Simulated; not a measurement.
Method: DFT PBE, scalar-relativistic, plane waves, PAW. All cells share a 420 eV cutoff and Γ-centred k meshes spaced at most about 0.3 Å⁻¹ (about 0.25 or finer for metals, 2π included). No spin polarisation.

Temperature and zero-point effects are left out.

Task: Which of these relaxed structures of SiGe4W is the lowest in energy?
A.

```
CELL_PARAMETERS angstrom
0.00000 3.75269 3.75269
3.75269 0.00000 3.75269
3.75269 3.75269 0.00000
ATOMIC_POSITIONS crystal
Si 0.00000 0.00000 0.00000
Ge 0.37549 0.37549 0.37549
Ge 0.87354 0.37549 0.37549
Ge 0.37549 0.37549 0.87354
Ge 0.37549 0.87354 0.37549
W 0.75000 0.75000 0.75000
```

B.

```
CELL_PARAMETERS angstrom
3.38047 0.00000 0.00000
-1.69023 2.92757 0.00000
0.00000 0.00000 10.81190
ATOMIC_POSITIONS crystal
Si 0.00000 0.00000 0.50000
Ge 0.66667 0.33333 0.83696
Ge 0.66667 0.33333 0.34849
Ge 0.33333 0.66667 0.65151
Ge 0.33333 0.66667 0.16304
W 0.00000 0.00000 0.00000
```

C.

```
CELL_PARAMETERS angstrom
4.79268 0.00000 0.00000
0.00000 4.79268 0.00000
0.00000 0.00000 7.24868
ATOMIC_POSITIONS crystal
Si 0.50000 0.50000 0.50000
Ge 0.50000 0.00000 0.00000
Ge 0.00000 0.50000 0.00000
Ge 0.00000 0.00000 0.33990
Ge 0.00000 0.00000 0.66010
W 0.00000 0.00000 0.00000
```

D.

```
CELL_PARAMETERS angstrom
4.77570 0.00000 0.00000
-2.38785 4.13588 0.00000
0.00000 0.00000 5.17083
ATOMIC_POSITIONS crystal
Si 0.00000 0.00000 0.00000
Ge 0.33333 0.66667 0.74375
Ge 0.33333 0.66667 0.25625
Ge 0.66667 0.33333 0.74375
Ge 0.66667 0.33333 0.25625
W 0.00000 0.00000 0.50000
```

E.

```
CELL_PARAMETERS angstrom
3.19051 0.00000 0.00000
0.00000 3.19051 0.00000
0.00000 0.00000 10.97943
ATOMIC_POSITIONS crystal
Si 0.00000 0.00000 0.50000
Ge 0.50000 0.50000 0.36640
Ge 0.50000 0.50000 0.86846
Ge 0.50000 0.50000 0.13154
Ge 0.50000 0.50000 0.63360
W 0.00000 0.00000 0.00000
```

Result: E. The next of these, B, lies 53 meV/atom higher. Forms: E P4/mmm; B P-3m1; D P6/mmm; A F-43m; C P4/mmm. Counting Ge or Si atoms around W (for each partner element, those within 1.25 times its shortest distance or 1.15 times the sum of covalent radii, where it is the nearest in units of that sum or under 1.3; a plus sign parts groups by distance over the sum of covalent radii): E has W 8; B has W 6; D has W 2+12; A has W 16; C has W 6. E holds Ge–Ge pairs (shortest 2.58 Å); D holds Ge–Ge chains (shortest 2.52 Å); C holds Ge–Ge pairs (shortest 2.32 Å) (bonds between like non-metal atoms; other contacts aren't counted). All come from invented guesses. Shaken at random and relaxed again, C falls into a cell with space group P1 (No. 1), 0.45 eV/atom lower, so it is a saddle point or a shallow minimum. Even the lowest of the cells shown lies +0.38 eV/atom against the elements.

Spin–orbit coupling, which can matter for W, is left out. Cells without such a test can be saddle points. Some structure types and database cells were kept out of the candidates from the start, so a known form may be missing.
